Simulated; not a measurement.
MgCl2: a layer's gap in an electric field

A free-standing slab of MgCl2, 3 atoms in a cell of 3.516 × 3.516 Å, 3.08 Å thick (1H type), built from a prototype, its stability not tested in these runs. The program: PBE+D3(BJ), PAW, 420 eV, 9×9×1 mesh. A field x is applied in the vacuum along the normal, atoms held; the gap is the least over mesh and band path.

| x (V/Å) | gap y (eV) |
| --- | --- |
| -0.20 | 4.878 |
| 0.10 | 4.890 |
| 0.20 | 4.878 |
| 0.35 | ? |

Q: Fit y = E0 + c1 x + c2 x² to the other rows, say what c1 and c2 tell, and predict the missing gap.

A: As many rows as coefficients, so the curve passes through them. y = 4.8940 + 0 x − 0.40000 x². The linear term is near zero, as for a layer whose two sides are alike; the quadratic term, -0.40 eV per (V/Å)², is the second-order Stark shift of the two edges, less one from the other; with three rows at these digits it is good to about 0.03. At x = 0.35 the fit asked for gives 4.845 eV. The run gave 4.844 eV, so the fit is 0.001 eV too high, a small miss on the scale of the series. The form still works here, 37 % of the fitted range beyond its end.

Semilocal functionals give gaps under the measured ones; changes of the gap mostly carry over better.

Time and hardware: 4 timed runs behind this (PBE+D3(BJ) single point; inputs of 3 atoms) needed 8.2 to 9.9 s of wall time each, on one thread (processor not recorded). The program was a development build.
